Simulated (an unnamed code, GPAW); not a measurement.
## An Ir chain with one Au atom in line: relaxation, then transmission at several levels

Wanted: T(E) of an Ir chain with one Au atom in line at a relaxed geometry in two programs, beside the unrelaxed structure.

Method: unnamed-code plane waves; relaxation of the junction with the lead ends held; PAW set soft_1, in the first sound run; inputs show where later runs differ, in GPAW 26.7.0 and the unnamed code.

**1. Starting point**

The cell holds 17 atoms: 16 Ir and 1 Au. Cell: a = 9.000 Å, b = 9.000 Å, c = 39.339 Å, α = 90.0°, β = 90.0°, γ = 90.0°. Regions: left lead, 8 atoms (8 Ir); channel, 1 atom (1 Au); right lead, 8 atoms (8 Ir). Vacuum lies along a and b. The structure is stacked along c, and the current runs across the ab planes.

**2. Relaxing the atoms**

Transmission follows bond lengths closely, so the atoms between the held lead ends are relaxed first, from a slightly shaken start that lets symmetry break.

Contents of input.yaml:

```yaml
crystal:
  lattice:
    - [9.0, 0.0, 0.0]
    - [0.0, 9.0, 0.0]
    - [0.0, 0.0, 39.3388]
  atoms:
    - { symbol: Ir, position: [0.5, 0.5, 0.0292332252] }
    - { symbol: Ir, position: [0.5, 0.5, 0.0876996756] }
    - { symbol: Ir, position: [0.5, 0.5, 0.1461661261] }
    - { symbol: Ir, position: [0.5, 0.5, 0.2046325765] }
    - { symbol: Ir, position: [0.5, 0.5, 0.2630990269] }
    - { symbol: Ir, position: [0.5, 0.5, 0.3215654773] }
    - { symbol: Ir, position: [0.5036708748, 0.5011281043, 0.3796201423] }
    - { symbol: Ir, position: [0.4957991938, 0.4936845958, 0.4385125919] }
    - { symbol: Au, position: [0.4972981097, 0.4970928135, 0.4998307247] }
    - { symbol: Ir, position: [0.4998271799, 0.4924107239, 0.562207144] }
    - { symbol: Ir, position: [0.493243848, 0.506198747, 0.6204184429] }
    - { symbol: Ir, position: [0.5, 0.5, 0.6784345227] }
    - { symbol: Ir, position: [0.5, 0.5, 0.7369009731] }
    - { symbol: Ir, position: [0.5, 0.5, 0.7953674235] }
    - { symbol: Ir, position: [0.5, 0.5, 0.8538338739] }
    - { symbol: Ir, position: [0.5, 0.5, 0.9123003244] }
    - { symbol: Ir, position: [0.5, 0.5, 0.9707667748] }
kpoints:
  mp_grid: { grid: [1, 1, 2] }
hamiltonian:
  xc: pbe
  pseudopotentials: { kind: paw, paw: { folder: soft_1 } }
scf:
  occupations: { method: fermi_dirac, width: 0.1 }
relax:
  f_tol: 0.03
  max_steps: 80
  constraints: [{ sites: [0, 1, 2, 3, 4, 5, 11, 12, 13, 14, 15, 16] }]
```

Started as:

```sh
dft run input.yaml --threads 4 --pin off --max-ram 8192MiB --backend cpu --events-out ev --progress --plain --runs-dir out
```

Numbers of over 12 decimals in the logs are rounded to 6 here.

The program printed:

```text
Engine: dft, aarch64-unknown-linux-gnu
Pseudopotentials: kind: paw
Pseudopotential: Ir, paw, valence charge 17, recommended cutoff 420 eV (normal), soft_1/Ir.paw
Pseudopotential: Au, paw, valence charge 19, recommended cutoff 420 eV (normal), soft_1/Au.paw
Functional definition: PBE
  parameter kappa = 0.804
  parameter beta = 0.066725
  exchange = pbe_x(kappa = kappa, mu = beta*pi^2/3)
  correlation = pbe_c(beta = beta)
Crystal: 17 atoms, lattice volume = 3186.443 Å³
Basis set: ecut = 420 eV, 62199 PW (Γ), exchange–correlation on 128×128×540 points (8 copies of the dense FFT grid, shifted against one another)
Bands: 175, of which v1, the nominal top of the filled ones, is band 146 counted from 1 (145 counted from 0)
Symmetry: 1 space group operations
Space group: P1 (ITA 1), of the structure as read, at distance tolerance 1.5e-4 Å
k-points: 2
Non-local potential: Ir, projectors of the file, l = 0: 3, l = 1: 2, l = 2: 2, l = 3: 1
Non-local potential: Au, projectors of the file, l = 0: 3, l = 1: 2, l = 2: 2, l = 3: 1
PAW form: soft (Blöchl's): semilocal exchange-correlation on the pseudo side does not see the compensation charge
PAW one-centre angular grid: Ir, 590 points (default); XC on 64 Gauss nodes
PAW one-centre angular grid: Au, 590 points (default); XC on 64 Gauss nodes
Initial density: superposition of atomic densities (neutral atoms: chi_scale 0, normalization atom)
Initial wavefunctions: pseudopotential atomic-orbital guess
Functional: x = pbe(κ = 0.804, μ = 0.219515), c = pbe(β = 0.066725)
SCF iter   1: F=—  HF=-204082.386122 eV  |F-HF|=—  |Δ(HF+E_count)|=         —  Δρ=3.06e-2  dr2=9.17e1  ethr=3.10e-3  ⟨swp⟩=6.0  Hψ=1219  notcnv=0
preconditioner: auto → LDOS  [metal: Δε(μ)=0.141 eV  Ē_g=3.931 eV  σ=0.100 eV  W_gap=0.31  n_scr=330 (ndim 8)  ℏωp=8.2 eV  f_vac=0.753  D(μ)=44.20/eV (n_scr^D=206)  β→1.0]
SCF iter   2: F=—  HF=-204079.235699 eV  |F-HF|=—  |Δ(HF+E_count)|=    3.15e0  Δρ=1.65e-2  dr2=6.78e0  ethr=3.10e-3  ⟨swp⟩=4.0  Hψ=767  notcnv=0  defer=5
SCF iter   3: F=—  HF=-204078.296776 eV  |F-HF|=—  |Δ(HF+E_count)|=   9.39e-1  Δρ=9.90e-3  dr2=7.71e0  ethr=2.33e-3  ⟨swp⟩=3.0  Hψ=704  notcnv=0  defer=5
SCF iter   4: F=—  HF=-204077.672527 eV  |F-HF|=—  |Δ(HF+E_count)|=   6.24e-1  Δρ=3.63e-3  dr2=1.00e0  ethr=2.33e-3  ⟨swp⟩=2.0  Hψ=432  notcnv=0  defer=5
SCF iter   5: F=—  HF=-204077.582323 eV  |F-HF|=—  |Δ(HF+E_count)|=   9.02e-2  Δρ=1.72e-3  dr2=3.50e-1  ethr=3.44e-4  ⟨swp⟩=2.0  Hψ=441  notcnv=0  defer=5
SCF iter   6: F=—  HF=-204077.546212 eV  |F-HF|=—  |Δ(HF+E_count)|=   3.61e-2  Δρ=9.10e-4  dr2=5.72e-2  ethr=1.20e-4  ⟨swp⟩=2.0  Hψ=503  notcnv=0  defer=5
SCF iter   7: F=—  HF=-204077.537583 eV  |F-HF|=—  |Δ(HF+E_count)|=   8.63e-3  Δρ=3.57e-4  dr2=7.26e-3  ethr=1.97e-5  ⟨swp⟩=2.0  Hψ=556  notcnv=0  defer=5
SCF iter   8: F=—  HF=-204077.538120 eV  |F-HF|=—  |Δ(HF+E_count)|=   5.37e-4  Δρ=1.68e-4  dr2=1.52e-3  ethr=2.50e-6  ⟨swp⟩=2.0  Hψ=586  notcnv=0  defer=5
SCF iter   9: F=—  HF=-204077.538095 eV  |F-HF|=—  |Δ(HF+E_count)|=   2.45e-5  Δρ=8.21e-5  dr2=9.88e-4  ethr=5.23e-7  ⟨swp⟩=1.5  Hψ=346  notcnv=0  defer=5
SCF iter  10: F=—  HF=-204077.538095 eV  |F-HF|=—  |Δ(HF+E_count)|=   3.23e-7  Δρ=5.87e-5  dr2=5.37e-4  ethr=3.39e-7  ⟨swp⟩=1.0  Hψ=345  notcnv=0  defer=5
SCF iter  11: F=—  HF=-204077.538098 eV  |F-HF|=—  |Δ(HF+E_count)|=   2.86e-6  Δρ=4.65e-5  dr2=8.14e-5  ethr=1.84e-7  ⟨swp⟩=1.0  Hψ=345  notcnv=0  defer=5
SCF iter  12: F=—  HF=-204077.538089 eV  |F-HF|=—  |Δ(HF+E_count)|=   8.58e-6  Δρ=1.62e-5  dr2=2.40e-5  ethr=7.73e-9  ⟨swp⟩=4.0  Hψ=1101  notcnv=0
SCF iter  13: F=-204077.538083 eV  HF=-204077.538092 eV  |F-HF|=8.75e-6  |Δ(HF+E_count)|=   2.56e-6  Δρ=9.58e-6  dr2=9.66e-6  ethr=7.73e-9  ⟨swp⟩=3.5  Hψ=853  notcnv=0
SCF 1 converged in 13 iterations: F = -204077.538083 eV  dr2 = 9.66e-6
  greatest PAW one-centre occupation: 1.000 electrons in one spin orbital (limit 2), on the Au atom at site 8 (counted from 0), in its partial waves of l = 0
relax step   1: F+E_penalty+E_count = -204077.53808308 eV  Δ(F+E_penalty+E_count) = +0.000e0 eV  max|allowed force component| = 2.859e0 eV/Å  Δτ_max = 0.0000 Å  (13 SCF iters, dr2 threshold 2.25e-5 eV, accepted)
Initial density: handed on by an earlier stage of this run
Initial wavefunctions: those handed on with the density
iter 1 solved again at ethr=1.60e-3 eV; its pass at ethr=3.10e-3 eV (dr2=4.67e0 eV) is discarded
SCF iter   1: F=—  HF=-204077.988311 eV  |F-HF|=—  |Δ(HF+E_count)|=         —  Δρ=5.68e-3  dr2=4.05e0  ethr=1.60e-3  ⟨swp⟩=1.0  Hψ=1116  notcnv=0  defer=5
preconditioner: auto → LDOS  [metal: Δε(μ)=0.020 eV  Ē_g=3.783 eV  σ=0.100 eV  W_gap=0.05  n_scr=330 (ndim 8)  ℏωp=8.2 eV  f_vac=0.768  D(μ)=57.63/eV (n_scr^D=330)  β→1.0]
SCF iter   2: F=—  HF=-204077.968463 eV  |F-HF|=—  |Δ(HF+E_count)|=   1.98e-2  Δρ=4.14e-3  dr2=6.60e-1  ethr=1.39e-3  ⟨swp⟩=3.0  Hψ=564  notcnv=0  defer=5
SCF iter   3: F=—  HF=-204077.828860 eV  |F-HF|=—  |Δ(HF+E_count)|=   1.40e-1  Δρ=8.86e-4  dr2=1.35e-1  ethr=2.27e-4  ⟨swp⟩=2.0  Hψ=719  notcnv=0  defer=5
SCF iter   4: F=—  HF=-204077.827338 eV  |F-HF|=—  |Δ(HF+E_count)|=   1.52e-3  Δρ=3.14e-4  dr2=1.18e-2  ethr=4.63e-5  ⟨swp⟩=1.0  Hψ=345  notcnv=0  defer=5
SCF iter   5: F=—  HF=-204077.827728 eV  |F-HF|=—  |Δ(HF+E_count)|=   3.89e-4  Δρ=1.18e-4  dr2=1.23e-3  ethr=4.05e-6  ⟨swp⟩=2.0  Hψ=350  notcnv=0  defer=5
SCF iter   6: F=—  HF=-204077.827806 eV  |F-HF|=—  |Δ(HF+E_count)|=   7.79e-5  Δρ=5.96e-5  dr2=3.34e-4  ethr=4.23e-7  ⟨swp⟩=1.5  Hψ=346  notcnv=0  defer=5
SCF iter   7: F=-204077.827752 eV  HF=-204077.827818 eV  |F-HF|=6.58e-5  |Δ(HF+E_count)|=   1.22e-5  Δρ=3.09e-5  dr2=7.59e-5  ethr=3.44e-8  ⟨swp⟩=4.0  Hψ=1167  notcnv=0
SCF 2 converged in 7 iterations: F = -204077.827752 eV  dr2 = 7.59e-5
relax step   2: F+E_penalty+E_count = -204077.82775195 eV  Δ(F+E_penalty+E_count) = -2.897e-1 eV  max|allowed force component| = 5.242e-1 eV/Å  Δτ_max = 0.1551 Å  (7 SCF iters, dr2 threshold 1.00e-4 eV, accepted)
iter 1 solved again at ethr=8.84e-5 eV; its pass at ethr=3.10e-3 eV (dr2=2.57e-1 eV) is discarded
SCF iter   1: F=—  HF=-204078.012549 eV  |F-HF|=—  |Δ(HF+E_count)|=         —  Δρ=3.45e-3  dr2=2.14e-1  ethr=8.84e-5  ⟨swp⟩=1.5  Hψ=1136  notcnv=0  defer=5
preconditioner: auto → LDOS  [metal: Δε(μ)=0.044 eV  Ē_g=3.748 eV  σ=0.100 eV  W_gap=0.11  n_scr=330 (ndim 8)  ℏωp=8.2 eV  f_vac=0.767  D(μ)=55.74/eV (n_scr^D=322)  β→1.0]
SCF iter   2: F=—  HF=-204077.994091 eV  |F-HF|=—  |Δ(HF+E_count)|=   1.85e-2  Δρ=1.94e-3  dr2=1.12e-1  ethr=7.35e-5  ⟨swp⟩=2.0  Hψ=687  notcnv=0  defer=5
SCF iter   3: F=—  HF=-204077.966814 eV  |F-HF|=—  |Δ(HF+E_count)|=   2.73e-2  Δρ=6.72e-4  dr2=1.45e-2  ethr=3.86e-5  ⟨swp⟩=2.5  Hψ=639  notcnv=0  defer=5
SCF iter   4: F=—  HF=-204077.966100 eV  |F-HF|=—  |Δ(HF+E_count)|=   7.14e-4  Δρ=2.66e-4  dr2=3.20e-3  ethr=4.97e-6  ⟨swp⟩=2.0  Hψ=476  notcnv=0  defer=5
SCF iter   5: F=—  HF=-204077.965863 eV  |F-HF|=—  |Δ(HF+E_count)|=   2.37e-4  Δρ=1.25e-4  dr2=1.05e-3  ethr=1.10e-6  ⟨swp⟩=2.0  Hψ=349  notcnv=0  defer=5
SCF iter   6: F=—  HF=-204077.965875 eV  |F-HF|=—  |Δ(HF+E_count)|=   1.26e-5  Δρ=7.12e-5  dr2=3.72e-4  ethr=3.62e-7  ⟨swp⟩=2.0  Hψ=348  notcnv=0  defer=5
SCF iter   7: F=—  HF=-204077.965864 eV  |F-HF|=—  |Δ(HF+E_count)|=   1.09e-5  Δρ=2.92e-5  dr2=7.55e-5  ethr=1.28e-7  ⟨swp⟩=1.5  Hψ=346  notcnv=0  defer=5
SCF iter   8: F=-204077.965861 eV  HF=-204077.965865 eV  |F-HF|=3.96e-6  |Δ(HF+E_count)|=   1.05e-6  Δρ=1.11e-5  dr2=6.67e-6  ethr=5.90e-9  ⟨swp⟩=3.0  Hψ=1157  notcnv=0
SCF 3 converged in 8 iterations: F = -204077.965861 eV  dr2 = 6.67e-6
relax step   3: F+E_penalty+E_count = -204077.96586146 eV  Δ(F+E_penalty+E_count) = -1.381e-1 eV  max|allowed force component| = 3.727e-1 eV/Å  Δτ_max = 0.2000 Å  (8 SCF iters, dr2 threshold 1.72e-5 eV, accepted)
[... from here on, the SCF cycles and remarks between the steps are left out ...]
relax step   4: F+E_penalty+E_count = -204078.17338739 eV  Δ(F+E_penalty+E_count) = -2.075e-1 eV  max|allowed force component| = 7.504e-1 eV/Å  Δτ_max = 0.1950 Å  (8 SCF iters, dr2 threshold 8.68e-6 eV, accepted)
relax step   5: F+E_penalty+E_count = -204078.29919819 eV  Δ(F+E_penalty+E_count) = -1.258e-1 eV  max|allowed force component| = 5.966e-1 eV/Å  Δτ_max = 0.1970 Å  (8 SCF iters, dr2 threshold 1.00e-4 eV, accepted)
relax step   6: F+E_penalty+E_count = -204078.36940519 eV  Δ(F+E_penalty+E_count) = -7.021e-2 eV  max|allowed force component| = 2.741e-1 eV/Å  Δτ_max = 0.1929 Å  (8 SCF iters, dr2 threshold 1.00e-4 eV, accepted)
relax step   7: F+E_penalty+E_count = -204078.40298272 eV  Δ(F+E_penalty+E_count) = -3.358e-2 eV  max|allowed force component| = 9.642e-2 eV/Å  Δτ_max = 0.1999 Å  (9 SCF iters, dr2 threshold 1.59e-5 eV, accepted)
relax step   8: F+E_penalty+E_count = -204078.42851745 eV  Δ(F+E_penalty+E_count) = -2.553e-2 eV  max|allowed force component| = 7.504e-2 eV/Å  Δτ_max = 0.1944 Å  (10 SCF iters, dr2 threshold 1.15e-6 eV, accepted)
relax step   9: F+E_penalty+E_count = -204078.44350115 eV  Δ(F+E_penalty+E_count) = -1.498e-2 eV  max|allowed force component| = 1.386e-1 eV/Å  Δτ_max = 0.1951 Å  (12 SCF iters, accepted)
relax step  10: F+E_penalty+E_count = -204078.45917315 eV  Δ(F+E_penalty+E_count) = -1.567e-2 eV  max|allowed force component| = 5.456e-2 eV/Å  Δτ_max = 0.1994 Å  (8 SCF iters, dr2 threshold 1.16e-5 eV, accepted)
SCF iter   1: F=—  HF=-204078.465875 eV  |F-HF|=—  |Δ(HF+E_count)|=         —  Δρ=1.37e-3  dr2=7.51e-2  ethr=1.41e-4  ⟨swp⟩=3.0  Hψ=649  notcnv=0  defer=7
preconditioner: auto → LDOS  [metal: Δε(μ)=0.014 eV  Ē_g=3.609 eV  σ=0.100 eV  W_gap=0.04  n_scr=330 (ndim 8)  ℏωp=8.2 eV  f_vac=0.765  D(μ)=53.94/eV (n_scr^D=304)  β→1.0]
SCF iter   2: F=—  HF=-204078.462890 eV  |F-HF|=—  |Δ(HF+E_count)|=   2.98e-3  Δρ=7.69e-4  dr2=1.72e-2  ethr=2.58e-5  ⟨swp⟩=2.0  Hψ=699  notcnv=0  defer=7
SCF iter   3: F=—  HF=-204078.460751 eV  |F-HF|=—  |Δ(HF+E_count)|=   2.14e-3  Δρ=4.50e-4  dr2=8.68e-3  ethr=5.91e-6  ⟨swp⟩=2.0  Hψ=611  notcnv=0  defer=7
SCF iter   4: F=—  HF=-204078.460040 eV  |F-HF|=—  |Δ(HF+E_count)|=   7.11e-4  Δρ=1.53e-4  dr2=1.71e-3  ethr=2.98e-6  ⟨swp⟩=1.0  Hψ=343  notcnv=0  defer=7
SCF iter   5: F=—  HF=-204078.459947 eV  |F-HF|=—  |Δ(HF+E_count)|=   9.32e-5  Δρ=8.67e-5  dr2=4.61e-4  ethr=5.89e-7  ⟨swp⟩=1.0  Hψ=343  notcnv=0  defer=7
SCF iter   6: F=—  HF=-204078.459935 eV  |F-HF|=—  |Δ(HF+E_count)|=   1.20e-5  Δρ=3.31e-5  dr2=8.41e-5  ethr=1.58e-7  ⟨swp⟩=1.0  Hψ=343  notcnv=0  defer=7
SCF iter   7: F=—  HF=-204078.460835 eV  |F-HF|=—  |Δ(HF+E_count)|=   9.00e-4  Δρ=1.18e-5  dr2=7.80e-6  ethr=2.89e-8  ⟨swp⟩=1.0  Hψ=343  notcnv=0  defer=7
SCF iter   8: F=—  HF=-204078.460837 eV  |F-HF|=—  |Δ(HF+E_count)|=   2.00e-6  Δρ=3.88e-6  dr2=7.15e-7  ethr=2.68e-9  ⟨swp⟩=1.5  Hψ=345  notcnv=0  defer=7
SCF iter   9: F=—  HF=-204078.460838 eV  |F-HF|=—  |Δ(HF+E_count)|=   2.94e-7  Δρ=1.81e-6  dr2=1.70e-7  ethr=2.46e-10  ⟨swp⟩=2.0  Hψ=494  notcnv=0  defer=7
SCF iter  10: F=-204078.460838 eV  HF=-204078.460838 eV  |F-HF|=2.01e-8  |Δ(HF+E_count)|=   3.21e-8  Δρ=8.69e-7  dr2=3.04e-8  ethr=3.44e-11  ⟨swp⟩=4.0  Hψ=1059  notcnv=0
SCF 11 converged in 10 iterations: F = -204078.460838 eV  dr2 = 3.04e-8
relax step  11: F+E_penalty+E_count = -204078.46083757 eV  Δ(F+E_penalty+E_count) = -1.664e-3 eV  max|allowed force component| = 7.170e-3 eV/Å  Δτ_max = 0.0731 Å  (10 SCF iters, accepted)
SCF converged after 10 iterations
Free energy (F): -204078.460838 eV
Harris-Foulkes:  -204078.460838 eV  (|F-HF|=2.01e-8)
Internal energy: -204076.760594 eV  (E = F + TS)
E sigma→0 (E₀):  -204077.610716 eV
Entropy (-TS):   -1.700243 eV (-100.014 meV/atom)
Fermi energy:    -3.386944 eV
--- Per-component energies (eV) ---
  E_band       = -9397.345658
  E_kinetic    = 9178.000788
  E_local      = -91446.497161  (includes V_loc(G=0)·N_el)
  E_nonlocal   = 3181.209643
  E_hartree    = 39435.557662
  E_xc         = -3827.489731
  E_vxc        = -4266.443701  (∫ρ·V_xc dr)
  E_paw        = -157990.809511  (= ΣΔE_a)
  E_vpaw       = -4914.737543  (= ΣTr[D̂ρ^β])
  E_aug_tail   = 0.007470  (compensation charges beyond the density's cutoff)
  E_ewald      = -2606.739753
  E_smearing   = -1.700243  (= −TS)
  E_closure    = -0.000000  (closes the sum)
  Σ components = -204078.460838   (vs F -204078.460838, Δ=0.00e0)
--- Forces (eV/Å), atoms counted from 1 ---
  atom   1  Ir    -0.00084718    -0.00969586    -0.07770390
  atom   2  Ir     0.00053014    -0.00808668    -0.05686435
  atom   3  Ir    -0.00033987     0.00320859     0.07081211
  atom   4  Ir     0.00101970     0.00977685     0.11262894
  atom   5  Ir     0.04398389     0.42531092    -0.14226183
  atom   6  Ir    -0.04403893    -0.42415630     1.09149195
  atom   7  Ir    -0.00412160     0.00222011    -0.00047368
  atom   8  Ir    -0.00146529     0.00276578    -0.00000766
  atom   9  Au     0.00430275    -0.00003221    -0.00474189
  atom  10  Ir    -0.00028624     0.00108725     0.00204490
  atom  11  Ir     0.00137893    -0.00207254     0.00716961
  atom  12  Ir    -0.02692173    -0.42350697    -1.08767051
  atom  13  Ir     0.02801531     0.42755021     0.13751434
  atom  14  Ir     0.00054476     0.01009626    -0.11985257
  atom  15  Ir     0.00091198     0.00347930    -0.06700559
  atom  16  Ir    -0.00185980    -0.00815423     0.05969449
  atom  17  Ir    -0.00079862    -0.00974421     0.07521646
  max |Σ_I F_I| component: 4.63e-5 eV/Å
--- Relaxed structure (11 steps of the walk, 11 accepted, 0 SCFs on fresh bases) ---
  F+E_penalty+E_count = -204078.46083757 eV   max|allowed force component| = 7.170e-3 eV/Å
  atoms:
    - { symbol: Ir, position: [0.5, 0.5, 0.029233] }
    - { symbol: Ir, position: [0.5, 0.5, 0.087700] }
    - { symbol: Ir, position: [0.5, 0.5, 0.146166] }
    - { symbol: Ir, position: [0.5, 0.5, 0.2046325765] }
    - { symbol: Ir, position: [0.5, 0.5, 0.2630990269] }
    - { symbol: Ir, position: [0.5, 0.5, 0.3215654773] }
    - { symbol: Ir, position: [0.510550, 0.600869, 0.376401] }
    - { symbol: Ir, position: [0.501909, 0.518591, 0.430921] }
    - { symbol: Au, position: [0.506923, 0.592535, 0.500288] }
    - { symbol: Ir, position: [0.501537, 0.518533, 0.569174] }
    - { symbol: Ir, position: [0.506562, 0.601836, 0.623635] }
    - { symbol: Ir, position: [0.5, 0.5, 0.6784345227] }
    - { symbol: Ir, position: [0.5, 0.5, 0.7369009731] }
    - { symbol: Ir, position: [0.5, 0.5, 0.7953674235] }
    - { symbol: Ir, position: [0.5, 0.5, 0.853834] }
    - { symbol: Ir, position: [0.5, 0.5, 0.9123003244] }
    - { symbol: Ir, position: [0.5, 0.5, 0.970767] }
```

It took 3.4 min on 4 threads of Arm Neoverse V1, shared host; peak memory 4.8 GiB; 13 min of CPU time.

The steps of the relaxation:

```
step  energy less that of the first step (eV)  largest force component (eV/Å)
   1                                   0.0000                          2.8594
   2                                  -0.2897                          0.5242
   3                                  -0.4278                          0.3727
   4                                  -0.6353                          0.7504
   5                                  -0.7611                          0.5966
   6                                  -0.8313                          0.2741
   7                                  -0.8649                          0.0964
   8                                  -0.8904                          0.0750
   9                                  -0.9054                          0.1386
  10                                  -0.9211                          0.0546
  11                                  -0.9228                          0.0072
```

The atoms that moved most (Å):

```
atom     dx     dy      dz  length
 Ir7  0.062  0.898  -0.127   0.909
Ir11  0.120  0.861   0.127   0.878
 Au9  0.087  0.859   0.018   0.864
 Ir8  0.055  0.224  -0.299   0.377
Ir10  0.015  0.235   0.274   0.361
```

This step gave:

| Property | Result |
| --- | --- |
| free energy | -204078.4608 eV |
| smearing term TS | 1.700 eV |
| symmetry operations | 1 |

The relaxation lowered the energy of the cell by 0.923 eV.

(Continued in part 2 of 4.)

[Logs are printed without paths, hosts, clocks, repeated set-up lines and the standing remarks that a program may print on its own settings, such as how far it seeks lower states.]

[Hosts, paths, dates, database ids (printed as entryN), source tags and the programs' standing remarks are cut or masked in the printed files.]
